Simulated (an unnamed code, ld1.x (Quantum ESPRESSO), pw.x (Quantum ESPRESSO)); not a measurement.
## From atom to crystal: TM potential for Ru

Ru (Z = 44), norm-conserving Troullier–Martins (Kleinman–Bylander form), made with ld1.x (Quantum ESPRESSO) 7.5 (LDA (PW92), scalar-relativistic). Core [Kr], reference 4d7 5s1 5p0. Waves: 5s (bound): rc 1.95 bohr; 5p (bound, empty): rc 4.15 bohr; 4d (bound): rc 1.90 bohr. Local part: all-electron potential smoothed inside 1.55 bohr (lloc = -1). Core correction: none.

Atomic tests: cutoffs needed: 50 Ry and 60 Ry (the cutoffs (Ry, on a coarse ladder) from which the occupation-weighted sum of valence levels, in a spherical-Bessel basis at the reference potential, stays within 10 and 1 mRy of its value at 400 Ry); ghost test: ghost states, extra bound levels that the all-electron valence spectrum of the same l lacks: s at -67.3 eV, p at -17.1 eV; a true bound ghost makes a file unfit for plane-wave use (spherical-Bessel basis up to 400 Ry, 20 bohr box); largest excitation error: -322 meV (all-electron minus pseudo) for 4d4 5s0 5p0, out of 7 test configurations.

Crystal test: fcc Ru in pw.x 7.5, no spin, 15³ k-points, Fermi–Dirac smearing 0.01 Ry, cutoffs 75/300 Ry. The reference is all-electron LAPW (unnamed code) with the same functional, mesh and smearing; V0 and B0 come from Birch–Murnaghan fits to the pressures at five volumes. Errors are pseudo minus all-electron; Δ is the rms difference of the E(V) curves that follow from these fits, minima aligned, over ±6 % about the mean V0. Mesh and smearing are coarse, so the numbers serve the comparison and aren't converged zero-temperature values; the lattice is a test structure that the element need not adopt.

All-electron: a0 = 3.748 Å (V0 = 13.16 Å³/atom), B0 = 357.6 GPa.

Task: How far does the potential miss the all-electron equation of state?

Result: mean pressure error (GPa): +9.75; a0 (Å): 3.779; a0 error (%): +0.82; B0 error (%): +3.2; Δ (meV/atom): 26.1. The largest radius (4.15 bohr) exceeds half the bond length (2.50 bohr), so the spheres overlap, which is one possible source of error among others. This is a poor potential for the solid. Note: ghost states, extra bound levels that the all-electron valence spectrum of the same l lacks: s at -67.3 eV, p at -17.1 eV. A true bound ghost makes a file unfit for plane-wave use.

| V (Å³/atom) | P all-electron (GPa) | P pseudo (GPa) |
| --- | --- | --- |
| 12.471 | 21.99 | 34.40 |
| 12.799 | 10.74 | 21.77 |
| 13.127 | 0.99 | 10.69 |
| 13.455 | -7.45 | 0.97 |
| 13.783 | -14.75 | -7.57 |

Task: At the middle volume, how do free energy and pressure move when the wave cutoff is lowered (ecutrho kept at four times it)?

Result:

```
cutoff (Ry)  shift of F (meV/atom)  shift of P (GPa)
         34                +1032.6            -43.54
         45                 +266.1            -10.60
         60                  +27.6             -2.71
```

The run at the middle volume (120 k-points, 27 iterations) took about 49 s on one core of a shared host (Neoverse-V1, 32 threads, 247 GiB, load 25).
